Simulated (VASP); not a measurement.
A run of VASP 6.6.1:

INCAR

```
SYSTEM = ZnSnN2
PREC     = Accurate       ! precision mode
ENCUT    = 520            ! plane-wave cutoff, eV
EDIFF    = 1E-7           ! SCF threshold, eV
ISMEAR   = 0              ! smearing method
SIGMA    = 0.1            ! smearing width, eV
LREAL    = .False.        ! projectors in reciprocal space
LASPH    = .True.         ! aspherical terms in the spheres
NELM     = 60             ! most SCF steps
ALGO     = Normal         ! electronic algorithm
ISIF     = 2              ! what is computed and relaxed
LWAVE    = .False.        ! write WAVECAR
LCHARG   = .False.        ! write CHGCAR
GGA      = PS             ! functional
NBANDS   = 46             ! bands
KPAR     = 4
```

Contents of KPOINTS:

```
Automatic mesh
0
Gamma
  10 6 6
  0 0 0
```

File POSCAR:

```
ZnSnN2
1.0
    3.4090800000      0.0000000000      0.0000000000
    0.0000000000      5.8915800000      0.0000000000
    0.0000000000      0.0000000000      5.5414200000
Zn Sn N
2 2 4
Direct
    0.0000000000      0.1679380000      0.4986160000
    0.0000000000      0.8320620000      0.9986160000
    0.5000000000      0.3286100000      0.9999220000
    0.5000000000      0.6713900000      0.4999220000
    0.0000000000      0.1611040000      0.8732090000
    0.5000000000      0.3337580000      0.3784300000
    0.5000000000      0.6662420000      0.8784300000
    0.0000000000      0.8388960000      0.3732090000
```

Potentials or basis: VASP PAW PBE potentials, release 64 (Zn, Sn_d, N).

Launch:

```sh
$ cat potpaw_PBE.64/Zn/POTCAR potpaw_PBE.64/Sn_d/POTCAR potpaw_PBE.64/N/POTCAR > POTCAR
$ mpirun -np 4 vasp_std > vasp.out
```

Hardware: 4 MPI ranks on Intel(R) Xeon(R) 6975P-C (Granite Rapids) (shared host).

Q: How long does it take, and how much memory?

A: Wall time 69 s on 4 MPI ranks on Intel(R) Xeon(R) 6975P-C (Granite Rapids) (shared host), peak memory 0.5 GiB a rank. Counts: scf iterations 17, k points 96.
